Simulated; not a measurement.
A generator proposed this cell of MoWS₄.

```
Mo W S
1.0
     3.29427    0.00000    0.00000
    -1.64713    2.85292    0.00000
     0.00000    0.00000   13.80589
Mo W S
1 1 4
Direct
  0.33333 0.66667 0.50000
  0.66667 0.33333 0.00000
  0.66667 0.33333 0.38308
  0.33333 0.66667 0.11692
  0.66667 0.33333 0.61692
  0.33333 0.66667 0.88308
```

Theory: DFT PBE, scalar-relativistic, plane waves, PAW. Plane waves to 420 eV, a k mesh through Γ of 6×6×2 on the computed 6-atom cell and Gaussian smearing (0.10 eV); collinear spin from starting moments 1.0 0.0 0.0 0.0 0.0 0.0 μB.

The zero of energy is the elements' standard structures at the same level; no fitted shifts are applied.

Question: Estimate its pressure, forces and energy as it stands.

Answer: The pressure is -10.6 GPa (the mean over three directions, positive in compression), the largest force is 1.38 eV/Å, and the energy is −0.79 eV/atom against the elements. The shortest distance is 2.49 Å.

Question: How much does it gain on relaxing, and where does it end?

Answer: Relaxing gains about 0.07 eV/atom in 18 ionic steps and ends at −0.863 eV/atom on the finer mesh. The symmetry stays P-6m2 (No. 187). The volume per atom grows by 0.6 %, from 21.6 to 21.8 Å³. The shortest distance goes from 2.49 Å (Mo–S and W–S) to 2.41 Å (Mo–S). The ratio c/a of the conventional cell changes by a factor of 1.11. Conventional cell: a = 3.186 Å, c = 14.846 Å. Mo is surrounded by 6 S at 2.41 Å; around W lie 6 S at 2.42 Å; around S on its first site lie 3 Mo at 2.41 Å; 1 more site not described.

The last run used a 12×12×2 mesh (in the run's order of axes) for its 6-atom cell and Gaussian smearing of 0.02 eV. Weakly bound directions are ill-defined at this level, which has no dispersion term. Spin–orbit coupling, which can matter for W, is left out. The reference form of S is held partly by dispersion forces, which this level lacks. The relaxation can't lower the symmetry of the start. Symmetry constrained the relaxation, so the result can be a saddle point.

Wall time of the runs with 6 atoms in the input, where recorded: PBE single point, 8.5 s; PBE cell relaxation (3 runs), 17 to 81 s each. They ran on one thread of Intel Xeon 6975P-C (Granite Rapids). Launch command: `dft run input.yaml --threads 1 --pin off --max-ram 2560MiB --backend cpu --events-out ev --progress --plain --runs-dir out`. This isn't a like-for-like benchmark. The hosts were shared, so the times are rough. The program was a development build.
